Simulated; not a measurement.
FeB:

```
Fe B
1.0
     2.48447    0.00000    0.00000
     0.00000    2.48447    0.00000
     0.00000    0.00000    2.48447
Fe B
1 1
Direct
  0.00000 0.00000 0.00000
  0.50000 0.50000 0.50000
```

The cell was built by a generator and needn't be a form met in nature.

| Quantity | Value |
| --- | --- |
| Program | unnamed code |
| Task | relaxation of cell and atoms |
| Functional | PBE0 |
| Potentials or basis | built-in PAW |
| Cutoff | 420 eV (not typed: the program's choice for these potentials) |
| k mesh | 6 × 6 × 6 |
| Occupations | fermi-dirac, width 0.05 eV |
| Spin | collinear spin, ferromagnetic start |
| Starting moments | [3.0, 0.0] μB |

At the start: volume 7.67 Å³/atom.

Q: How do energy, volume and symmetry change on relaxing?

A: It ends after 5 steps and the volume is 7.43 Å³/atom (-3.1 %); space group Pm-3m (No. 221, to 0.05 Å); moment 0.75 μB per cell.

Step by step:
```
step  energy change (eV)  largest force (eV/Å)  volume (Å³)
   1              0.0000                0.0000        15.34
   2             -0.0135                0.0000        15.08
   3             -0.0177                0.0000        14.84
   4             -0.0177                0.0000        14.85
   5             -0.0168                0.0000        14.85
```

Final structure:
```yaml
crystal:
  lattice:
    - [2.45816, 0.00000, 0.00000]
    - [0.00000, 2.45816, 0.00000]
    - [0.00000, 0.00000, 2.45816]
  atoms:
    - { symbol: Fe, position: [0.00000, 0.00000, 0.00000] }
    - { symbol: B, position: [0.50000, 0.50000, 0.50000] }
```

Caveat: the k mesh is coarse (spacing up to 0.42 Å⁻¹), so the values aren't converged, least of all with exact exchange; the magnetic or orbital state may not be the lowest; the plane-wave basis is chosen anew once the cell has moved, so the energies of steps on either side of that aren't comparable; a cell with one magnetic atom can't hold antiferromagnetic order, which such compounds often take; the PAW data sets come from PBE, with cores solved anew for the run's functional, which leaves a small shift of forces and pressure.

Timing: the PBE0 cell relaxation behind this (2 atoms in its input) took 93 s on one NVIDIA H100 GPU, with 2 threads of AMD EPYC 7R13 (Zen 3). The host was shared with other jobs. The program was a development build.
